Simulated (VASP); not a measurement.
# CdSe: molecular dynamics at constant pressure, by LANGEVIN_GAMMA_L and PMASS

CdSe, F-43m (no. 216), 216 atoms in the cell. PBE, molecular dynamics; PAW potentials Cd, Se (PBE set).

| LANGEVIN_GAMMA_L | PMASS | Mean volume (Å³/atom) | Mean temperature of atoms and cell together (K) | Standard error of the mean temperature (K) | Relative fluctuation of the kinetic energy | Canonical value of that fluctuation |
|---|---|---|---|---|---|---|
| 5 | 5 | 30.240 | 697 | 2.8 | 0.053 | 0.056 |
| 5 | 100 | 30.237 | 698 | 3.1 | 0.054 | 0.056 |
| 5 | 1000 | 30.225 | 698 | 2.9 | 0.054 | 0.056 |
| 5 | 10000 | 30.179 | 698 | 2.9 | 0.053 | 0.056 |
| 1 | 500 | 30.237 | 698 | 2.9 | 0.054 | 0.056 |
| 50 | 500 | 30.199 | 697 | 3.1 | 0.053 | 0.056 |

Limits: the forces come from a machine-learned force field (ML_FF) trained on 24 atoms, 2x2x1 mesh in a run that isn't shown, not from a calculation at each step.

## Input of the first row

INCAR:
```
  ML_LMLFF = T
  ML_MODE = run
  IBRION = 0
  ISYM = 0
  ML_OUTBLOCK = 10
  TEBEG = 700
  TEEND = 700
  MDALGO = 3
  ISIF = 3
  LANGEVIN_GAMMA = 5 5
  LANGEVIN_GAMMA_L = 5
  PMASS = 5
  NSW = 20000
  POTIM = 3.0
  RANDOM_SEED = 793596 0 0
```

KPOINTS:
```
k-points
0
Gamma
  1 1 1
```

POSCAR:
```
CdSe
1.0
   18.4216271916      0.0000000000      0.0000000000
    0.0000000000     18.4216271916      0.0000000000
    0.0000000000      0.0000000000     18.4216271916
Cd Se
108 108
Direct
    0.0000000000      0.0000000000      0.0000000000
    0.0000000000      0.0000000000      0.3333333333
    0.0000000000      0.0000000000      0.6666666667
    0.0000000000      0.3333333333      0.0000000000
    0.0000000000      0.3333333333      0.3333333333
    0.0000000000      0.3333333333      0.6666666667
    0.0000000000      0.6666666667      0.0000000000
    0.0000000000      0.6666666667      0.3333333333
    0.0000000000      0.6666666667      0.6666666667
    0.3333333333      0.0000000000      0.0000000000
    0.3333333333      0.0000000000      0.3333333333
    0.3333333333      0.0000000000      0.6666666667
    0.3333333333      0.3333333333      0.0000000000
    0.3333333333      0.3333333333      0.3333333333
    0.3333333333      0.3333333333      0.6666666667
    0.3333333333      0.6666666667      0.0000000000
    0.3333333333      0.6666666667      0.3333333333
    0.3333333333      0.6666666667      0.6666666667
    0.6666666667      0.0000000000      0.0000000000
    0.6666666667      0.0000000000      0.3333333333
    0.6666666667      0.0000000000      0.6666666667
    0.6666666667      0.3333333333      0.0000000000
    0.6666666667      0.3333333333      0.3333333333
    0.6666666667      0.3333333333      0.6666666667
    0.6666666667      0.6666666667      0.0000000000
    0.6666666667      0.6666666667      0.3333333333
    0.6666666667      0.6666666667      0.6666666667
    0.0000000000      0.1666666667      0.1666666667
    0.0000000000      0.1666666667      0.5000000000
    0.0000000000      0.1666666667      0.8333333333
    0.0000000000      0.5000000000      0.1666666667
    0.0000000000      0.5000000000      0.5000000000
    0.0000000000      0.5000000000      0.8333333333
    0.0000000000      0.8333333333      0.1666666667
    0.0000000000      0.8333333333      0.5000000000
    0.0000000000      0.8333333333      0.8333333333
    0.3333333333      0.1666666667      0.1666666667
    0.3333333333      0.1666666667      0.5000000000
    0.3333333333      0.1666666667      0.8333333333
    0.3333333333      0.5000000000      0.1666666667
    0.3333333333      0.5000000000      0.5000000000
    0.3333333333      0.5000000000      0.8333333333
    0.3333333333      0.8333333333      0.1666666667
    0.3333333333      0.8333333333      0.5000000000
    0.3333333333      0.8333333333      0.8333333333
    0.6666666667      0.1666666667      0.1666666667
    0.6666666667      0.1666666667      0.5000000000
    0.6666666667      0.1666666667      0.8333333333
    0.6666666667      0.5000000000      0.1666666667
    0.6666666667      0.5000000000      0.5000000000
    0.6666666667      0.5000000000      0.8333333333
    0.6666666667      0.8333333333      0.1666666667
    0.6666666667      0.8333333333      0.5000000000
    0.6666666667      0.8333333333      0.8333333333
    0.1666666667      0.0000000000      0.1666666667
    0.1666666667      0.0000000000      0.5000000000
    0.1666666667      0.0000000000      0.8333333333
    0.1666666667      0.3333333333      0.1666666667
    0.1666666667      0.3333333333      0.5000000000
    0.1666666667      0.3333333333      0.8333333333
    0.1666666667      0.6666666667      0.1666666667
    0.1666666667      0.6666666667      0.5000000000
    0.1666666667      0.6666666667      0.8333333333
    0.5000000000      0.0000000000      0.1666666667
    0.5000000000      0.0000000000      0.5000000000
    0.5000000000      0.0000000000      0.8333333333
    0.5000000000      0.3333333333      0.1666666667
    0.5000000000      0.3333333333      0.5000000000
    0.5000000000      0.3333333333      0.8333333333
[... 95 lines left out ...]
    0.2500000000      0.0833333333      0.7500000000
    0.2500000000      0.4166666667      0.0833333333
    0.2500000000      0.4166666667      0.4166666667
    0.2500000000      0.4166666667      0.7500000000
    0.2500000000      0.7500000000      0.0833333333
    0.2500000000      0.7500000000      0.4166666667
    0.2500000000      0.7500000000      0.7500000000
    0.5833333333      0.0833333333      0.0833333333
    0.5833333333      0.0833333333      0.4166666667
    0.5833333333      0.0833333333      0.7500000000
    0.5833333333      0.4166666667      0.0833333333
    0.5833333333      0.4166666667      0.4166666667
    0.5833333333      0.4166666667      0.7500000000
    0.5833333333      0.7500000000      0.0833333333
    0.5833333333      0.7500000000      0.4166666667
    0.5833333333      0.7500000000      0.7500000000
    0.9166666667      0.0833333333      0.0833333333
    0.9166666667      0.0833333333      0.4166666667
    0.9166666667      0.0833333333      0.7500000000
    0.9166666667      0.4166666667      0.0833333333
    0.9166666667      0.4166666667      0.4166666667
    0.9166666667      0.4166666667      0.7500000000
    0.9166666667      0.7500000000      0.0833333333
    0.9166666667      0.7500000000      0.4166666667
    0.9166666667      0.7500000000      0.7500000000
    0.2500000000      0.2500000000      0.2500000000
    0.2500000000      0.2500000000      0.5833333333
    0.2500000000      0.2500000000      0.9166666667
    0.2500000000      0.5833333333      0.2500000000
    0.2500000000      0.5833333333      0.5833333333
    0.2500000000      0.5833333333      0.9166666667
    0.2500000000      0.9166666667      0.2500000000
    0.2500000000      0.9166666667      0.5833333333
    0.2500000000      0.9166666667      0.9166666667
    0.5833333333      0.2500000000      0.2500000000
    0.5833333333      0.2500000000      0.5833333333
    0.5833333333      0.2500000000      0.9166666667
    0.5833333333      0.5833333333      0.2500000000
    0.5833333333      0.5833333333      0.5833333333
    0.5833333333      0.5833333333      0.9166666667
    0.5833333333      0.9166666667      0.2500000000
    0.5833333333      0.9166666667      0.5833333333
    0.5833333333      0.9166666667      0.9166666667
    0.9166666667      0.2500000000      0.2500000000
    0.9166666667      0.2500000000      0.5833333333
    0.9166666667      0.2500000000      0.9166666667
    0.9166666667      0.5833333333      0.2500000000
    0.9166666667      0.5833333333      0.5833333333
    0.9166666667      0.5833333333      0.9166666667
    0.9166666667      0.9166666667      0.2500000000
    0.9166666667      0.9166666667      0.5833333333
    0.9166666667      0.9166666667      0.9166666667
```

Commands:
```
cat potpaw_PBE.64/Cd/POTCAR potpaw_PBE.64/Se/POTCAR > POTCAR
cp ../ML_FF ML_FF
mpirun -np 8 vasp_std > vasp.out
```

Changes of the last row against the first:
```
- LANGEVIN_GAMMA_L = 5
- PMASS = 5
+ LANGEVIN_GAMMA_L = 50
+ PMASS = 500
```

VASP 6.6.1 took 239 s on 8 cores (Intel Xeon Platinum 8259CL @ 2.50GHz (Skylake/Cascade Lake)), a shared host.
